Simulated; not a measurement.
# Notes on YPt3

```
CELL_PARAMETERS angstrom
3.06717 4.93211 0.00060
3.11413 -4.96256 -0.11653
0.07961 -0.05215 -4.18550
ATOMIC_POSITIONS crystal
Pt 0.83172 0.18395 0.77235
Pt 0.15063 0.80518 0.29262
Y 0.33368 0.61058 0.76700
Y 0.62580 0.35826 0.22741
Pt 0.29505 0.13442 0.76912
Pt 0.68022 0.87530 0.22653
Pt 0.12918 0.31394 0.24785
Pt 0.87847 0.69302 0.74507
```

Level: r2SCAN, no spin polarisation; 500 eV; 4×4×4 (shifted by 0.5, 0, 0.5 steps) mesh; fermi-dirac occupations (width 0.1 eV); the program, fixed geometry.

Question: Give the Bader charges.

Answer: Bader charges in e: Y +1.72, Pt -0.64 to -0.48. In the mean Y gives up most and Pt takes most.

Question: What do density and ELF say about some of the short contacts?

Answer: Pt–Pt at 2.35 Å: least valence density 0.83 e/Å³ and ELF 0.30 there. Y–Pt at 2.53 Å: least valence density 0.50 e/Å³ and ELF 0.21 there. These are pseudo-fields; inside the PAW spheres they differ from the all-electron ones.

Question: Which atom feels the largest force, and which way?

Answer: The largest is on Pt2: 5.22 eV/Å, components (2.67, 1.05, 4.37). It makes 171° with the line to a nearest neighbour, Pt8 at 2.35 Å, pointing away from it.

Question: What happens at the Fermi level?

Answer: It is a metal, with about 4.1 states/eV a cell as the mean within 0.25 eV of the Fermi level, mostly Pt d (77 %).

Origin: a known structure type with other elements, at an estimated volume, so it need not be a known compound. Caveats: the k mesh is coarse if the cell is a metal; atoms or cell far from equilibrium.

Cost: the run behind this (8 atoms in its input) took 3.7 min (wall time) on one thread (processor not recorded). The program was a development build.
